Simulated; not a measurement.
## What settings do to one calculation: Ag started on a B site in zincblende BP, 54 atoms, charge −2

unnamed code (PAW, plane waves), atoms fixed. The base input:

```yaml
crystal:
  lattice:
    - [0.000000, 6.780284, 6.780284]
    - [6.780284, 0.000000, 6.780284]
    - [6.780284, 6.780284, 0.000000]
  atoms:
    - { symbol: B, position: [0.999669, 0.991445, 0.014673] }
    - { symbol: B, position: [0.658234, 0.008105, 0.990945] }
    - { symbol: B, position: [0.008644, 0.661811, 0.992066] }
    - { symbol: B, position: [0.992667, 0.007942, 0.660503] }
    - { symbol: B, position: [0.338316, 0.331499, 0.314501] }
    - { symbol: B, position: [0.661759, 0.667115, 0.011326] }
    - { symbol: B, position: [0.668555, 0.002589, 0.664247] }
    - { symbol: B, position: [0.011610, 0.664273, 0.662108] }
    - { symbol: B, position: [0.664206, 0.669988, 0.667654] }
    - { symbol: B, position: [0.993446, 0.992782, 0.335208] }
    - { symbol: B, position: [0.346222, 0.339034, 0.995490] }
    - { symbol: B, position: [0.658347, 0.011339, 0.338789] }
    - { symbol: B, position: [0.994075, 0.666599, 0.336149] }
    - { symbol: B, position: [0.646580, 0.671616, 0.341752] }
    - { symbol: B, position: [0.004018, 0.335085, 0.998213] }
    - { symbol: B, position: [0.319569, 0.008234, 0.337484] }
    - { symbol: B, position: [0.679731, 0.328406, 0.002647] }
    - { symbol: B, position: [0.994223, 0.328263, 0.670328] }
    - { symbol: B, position: [0.342544, 0.665263, 0.324359] }
    - { symbol: B, position: [0.668060, 0.329029, 0.671234] }
    - { symbol: B, position: [0.331547, 0.992151, 0.998337] }
    - { symbol: B, position: [0.017239, 0.323718, 0.332399] }
    - { symbol: B, position: [0.323290, 0.669119, 0.031964] }
    - { symbol: B, position: [0.339278, 0.010711, 0.658979] }
    - { symbol: B, position: [0.670338, 0.325154, 0.338897] }
    - { symbol: B, position: [0.333539, 0.678195, 0.654170] }
    - { symbol: P, position: [0.074852, 0.106402, 0.065034] }
    - { symbol: P, position: [0.758536, 0.073987, 0.087366] }
    - { symbol: P, position: [0.090612, 0.756359, 0.075906] }
    - { symbol: P, position: [0.080327, 0.073005, 0.758717] }
    - { symbol: P, position: [0.427213, 0.417654, 0.412945] }
    - { symbol: P, position: [0.750764, 0.754073, 0.077625] }
    - { symbol: P, position: [0.749390, 0.086084, 0.751522] }
    - { symbol: P, position: [0.090984, 0.752502, 0.744567] }
    - { symbol: P, position: [0.747007, 0.742029, 0.753508] }
    - { symbol: P, position: [0.088722, 0.078198, 0.427129] }
    - { symbol: P, position: [0.408011, 0.410191, 0.090270] }
    - { symbol: P, position: [0.752851, 0.077628, 0.413833] }
    - { symbol: P, position: [0.094339, 0.752008, 0.402946] }
    - { symbol: P, position: [0.411105, 0.408418, 0.759004] }
    - { symbol: P, position: [0.752847, 0.749074, 0.411377] }
    - { symbol: P, position: [0.076215, 0.422012, 0.086966] }
    - { symbol: P, position: [0.417067, 0.085628, 0.416502] }
    - { symbol: P, position: [0.748604, 0.431127, 0.085833] }
    - { symbol: P, position: [0.084860, 0.410375, 0.747383] }
    - { symbol: P, position: [0.416825, 0.730672, 0.418241] }
    - { symbol: P, position: [0.743921, 0.407277, 0.748009] }
    - { symbol: P, position: [0.403255, 0.099896, 0.091670] }
    - { symbol: P, position: [0.076701, 0.410892, 0.418885] }
    - { symbol: P, position: [0.415131, 0.756543, 0.077674] }
    - { symbol: P, position: [0.411607, 0.088687, 0.744154] }
    - { symbol: P, position: [0.749732, 0.416221, 0.423042] }
    - { symbol: P, position: [0.426417, 0.736548, 0.752912] }
    - { symbol: Ag, position: [0.325649, 0.329187, 0.667724] }
  symmetry: { detect: false }
kpoints:
  mp_grid: { grid: [1, 1, 1], shift: [0.25, 0.25, 0.25] }
hamiltonian:
  xc: pbesol
total_charge: -2
scf:
  occupations: { method: fermi_dirac, width: 0.01 }
output:
  forces: true
  eigenvalues: true
  populations: true
  charged_corrections: { epsilon: 11 }
  eigenstates: { kpoints: [[0.25, 0.25, 0.25]], e_range: [-6.0, 6.0], localisation: true }
```

Command:

```sh
dft run in.yaml --threads 8 --pin off --max-ram 13300MiB --runs-dir r --events-out ev --progress --plain
```

It converged in 8 iterations and 4.2 s of wall time on a shared host; largest force component 9.53 eV/Å. The cutoff was the default, 420 eV. The base isn't a converged reference: it has few k points, and its atoms are unrelaxed, some of them close together. Each run below changes the keys shown and caps the iterations.

```
run                                                                 changed         ending  iterations  free energy less the base (meV per atom)  rms change of forces (eV/Å)  change of pressure (GPa)  wall time (s, shared host)
  1  mixing beta 0.4, occupations tetrahedron, max_iter 100, total_charge 4      converged          27                                other zero                        0.777                         –                     2.7 CPU
  2              dr2_threshold 0.001, initial_magnetization 1, max_iter 100      converged          15                                       0.0                        0.000                         –                     7.1 CPU
  3                   ecutrho_ratio 6, initial_magnetization 4, max_iter 60      converged          15                                       0.0                        0.000                         –                     4.7 CPU
  4                          n_extra_bands 4, mixing beta 0.03, max_iter 50      converged           9                                       0.0                        0.000                         –                     1.6 CPU
  5                                             max_iter 4, n_extra_bands 0        refused           –                                         –                            –                         –                           –
  6                                                  xc revpbe, max_iter 90      converged           9                                other zero                        0.115                         –                     2.4 CPU
  7  initial_magnetization 1, n_extra_bands 0, ecutrho_ratio 1, max_iter 80        refused           –                                         –                            –                         –                           –
  8                  mixing beta 0.6, mixing algorithm anderson, max_iter 2  not converged           –                                         –                            –                         –                           –
  9                                   initial_magnetization 1, max_iter 100      converged          15                                       0.0                        0.000                         –                     4.5 CPU
 10                                          occupations fixed, max_iter 90      converged           8                                       0.0                        0.000                         –                     1.8 CPU
```

«Other zero»: another functional, charge or dispersion term moves the zero of energy, so the difference says nothing of accuracy.

Which changes leave the result alone, and which of the same physical model moves the forces most?

The forces move by under 0.002 eV/Å in runs 2, 3, 4, 9, 10. Among the runs with the same functional, charge and dispersion term, none moves them by over 0.01 eV/Å.

Why did some runs give no result?

- run 5: inconsistent input (scf.n_extra_bands, scf.occupations.method): n_bands = 117 leaves no empty band above the 117 bands per channel that the deck's 234 electrons occupy, and the occupations search for the Fermi level (a smearing at a finite width, or …
- run 7: inconsistent input (scf.n_extra_bands): n_bands = 117 cannot host the net starting moment |Σ_I m_I| = 1.0000 μB: with N_el = 234 the majority spin channel must hold (N_el + |M|)/2 = 117.5000 electrons at no more than one per band — at least 118 bands (117 …
- run 8: did not converge after 2 iterations: dr2 = 4.95e-1 (threshold 1.00e-7), under the density mixer `anderson`;

Hardware used for the timed runs behind this: 8 threads of Intel Xeon 6975P-C. The machines were shared with other jobs. The program was a development build.
